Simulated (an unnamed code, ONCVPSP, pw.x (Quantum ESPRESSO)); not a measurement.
**What a changed setting does to a pw.x run (sc Au)**

Potential: optimised norm-conserving Vanderbilt (ONCV), ONCVPSP 4.0.1.1 (patched build), PBE; core [Kr] 4d10 4f14, reference 5s2 5p6 5d9 6s2; waves: 5s+6s: rc 1.70 bohr, ncon 3, nbas 7, qcut 5.6 1/bohr, 2 projectors; 5p: rc 1.55 bohr, ncon 5, nbas 8, qcut 10.5 1/bohr, 2 projectors, debl 4 Ha; 5d: rc 2.15 bohr, ncon 4, nbas 9, qcut 8.8 1/bohr, 3 projectors, debl 0.5 Ha; local part: polynomial inside 1.10 bohr (lpopt 2, dvloc0 6 Ha); core correction: Teter function, fcfact 5.25, rcfact 1.6.

The reference run (k-mesh 12³, cutoffs 110/440 Ry, Fermi–Dirac 0.01 Ry, mixing_beta 0.4, conv_thr 1e-9, no spin) gives -0.64 GPa at 20.793 Å³/atom, where all-electron LAPW gives -0.30 GPa. This run, with its own iteration cap, changes k-mesh shift to 1.

```
&control
  calculation='scf', prefix='x', pseudo_dir='./', outdir='./tmp', tstress=.true., disk_io='none'
/
&system
  ibrav=0, nat=1, ntyp=1, ecutwfc=110, ecutrho=440, nbnd=18,
  occupations='smearing', smearing='fd', degauss=0.01
/
&electrons
  conv_thr=1e-09, mixing_beta=0.4, electron_maxstep=60
/
ATOMIC_SPECIES
Au 1.0 Au.UPF
CELL_PARAMETERS angstrom
  2.74982919 0.00000000 0.00000000
  0.00000000 2.74982919 0.00000000
  0.00000000 0.00000000 2.74982919
ATOMIC_POSITIONS crystal
Au 0.0000 0.0000 0.0000
K_POINTS automatic
12 12 12 1 1 1
```

```bash
pw.x < Au.scf.in > Au.scf.out
```

**Question.** How does the run end?

**Answer.** It converges in 9 iterations; the free energy moves by -3.1 meV/atom and the pressure by +0.05 GPa.

```
Message from routine setup:
     using ibrav=0 with symmetry is DISCOURAGED, use correct ibrav instead
     lattice parameter (alat)  =       5.1964  a.u.
     unit-cell volume          =     140.3181 (a.u.)^3
     number of electrons       =        19.00
     number of Kohn-Sham states=           18
     kinetic-energy cutoff     =     110.0000  Ry
     charge density cutoff     =     440.0000  Ry
     scf convergence threshold =      1.0E-09
     Exchange-correlation= PBE
     number of k points=    56  Fermi-Dirac smearing, width (Ry)=  0.0100
     iteration #  1     ecut=   110.00 Ry     beta= 0.40
     total energy              =    -309.65983739 Ry
     estimated scf accuracy    <       0.00734228 Ry
     iteration #  2     ecut=   110.00 Ry     beta= 0.40
     total energy              =    -309.66099772 Ry
     estimated scf accuracy    <       0.00058433 Ry
     iteration #  3     ecut=   110.00 Ry     beta= 0.40
     total energy              =    -309.66097787 Ry
     estimated scf accuracy    <       0.00018368 Ry
     [... 3 iterations left out ...]
     iteration #  7     ecut=   110.00 Ry     beta= 0.40
     total energy              =    -309.66099337 Ry
     estimated scf accuracy    <       0.00000002 Ry
     iteration #  8     ecut=   110.00 Ry     beta= 0.40
     total energy              =    -309.66099338 Ry
     estimated scf accuracy    <          2.9E-09 Ry
     iteration #  9     ecut=   110.00 Ry     beta= 0.40
     the Fermi energy is    15.3869 ev
!    total energy              =    -309.66099338 Ry
     estimated scf accuracy    <          7.4E-10 Ry
     smearing contrib. (-TS)   =      -0.00141652 Ry
     The total energy is F=E-TS. E is the sum of the following terms:
     one-electron contribution =    -108.36059191 Ry
     hartree contribution      =      63.43764955 Ry
     xc contribution           =     -67.62716488 Ry
     ewald contribution        =    -197.10946962 Ry
     convergence has been achieved in   9 iterations
          total   stress  (Ry/bohr**3)                   (kbar)     P=       -5.82
     Message from routine punch:
     Nothing written, as per user request (disk_io='none')
```

The run took about 26 s on one core of a shared host (Neoverse-V2, 96 threads, 742 GiB, load 67).

The version of Quantum ESPRESSO was 7.5.
